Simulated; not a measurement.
# Smallest direct gap on mesh from PBE to r2SCAN

Results calculated with a development build, not measured. Periodic Kohn-Sham density functional theory at fixed atoms; a window of levels on the k-mesh from the top of the valence band, index 0 the highest filled level.

Settings of every row: spin treatment none; k mesh 6x6x6; occupation method fermi-dirac; occupation width 0.02 eV; datasets all-electron LAPW; density tolerance 1e-09 eV; dirac inner shells no; nucleus point.

Limits of some rows: no spin-orbit coupling, gap and levels of heavy elements shift (GaAs, ZnSe, SrO); gap read on the mesh, which can miss a band edge (LiH, SrO, AlN); a cubic model structure, not a phase known at ambient conditions (AlN).

Each row is one system, at the same atoms, with functional PBE and with r2SCAN. The rows are a selection: systems with far-off first values are left out.

| row | formula | space group | atoms in the cell | V (Å³/atom) | bands | PBE (eV) | r2SCAN (eV) |
| --- | --- | --- | --- | --- | --- | --- | --- |
| 1 | GaAs | F-43m (216) | 2 | 23.76 | 27 | 0.1444 | 0.6162 |
| 2 | ZnSe | F-43m (216) | 2 | 23.64 | 27 | 1.1385 | 1.7110 |
| 3 | ZnS | F-43m (216) | 2 | 20.23 | 21 | 2.0019 | ? |
| 4 | LiH | Fm-3m (225) | 2 | 8.12 | 18 | 2.9892 | 3.6390 |
| 5 | SrO | Fm-3m (225) | 2 | 17.58 | 21 | 3.4250 | 3.9010 |
| 6 | AlN | F-43m (216) | 2 | 10.65 | 25 | 3.9990 | 4.6750 |

Question: what smallest direct gap on mesh should ZnS (row 3) have with r2SCAN?

Worked estimate. Take the shift, the second value less the first: 0.4718, 0.5725, 0.6498, 0.4760, 0.6760 eV in the shown rows, 0.56922 eV in the mean. Its slope on the first value, 0.0319, is under 2.5 standard errors, so the mean serves, with a standard deviation of 0.0950 eV. The shift is 0.5692 eV, which gives 2.0019 + 0.5692 = 2.5711 eV.

The calculation gave 2.5569 eV, a shift of 0.5550. The estimate is 0.0142 eV too high, within two standard deviations; taking the first value unchanged would miss by 0.5550 eV.
